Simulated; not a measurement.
# Equation of state of copper, dhcp

The calculation used an electronic-structure code, DFT, revPBE, plane waves (420 eV) with PAW, scalar-relativistic. The PAW files were generated under PBE, with cores re-solved for the functional.

The cell is scaled uniformly from the relaxed one, with fractional coordinates and shape fixed. Energies are extrapolated to zero smearing, pressures are those at the given smearing. Magnetic state: spin not included.

```
V (Å³/atom)  E − E₀ (meV/atom)  P (GPa)
     10.805               91.1    22.57
     11.296               36.9    13.16
     11.787                8.4     5.78
     12.279                0.0     0.00
     12.770                7.3    -4.54
     13.261               26.9    -8.09
     13.752               56.2   -10.85
```

Q: Fit a third-order Birch-Murnaghan equation.

A: V₀ = 12.28 Å³/atom, B₀ = 128 GPa, B₀′ = 5.1.

Cost: 7 timed runs behind this (revPBE equation of state; inputs of 4 atoms) took 4.7 to 7.5 s of wall time each (median 6.4 s), on 2 threads of Arm Neoverse V1. The hosts were shared, so the times are rough. The program was a development build.
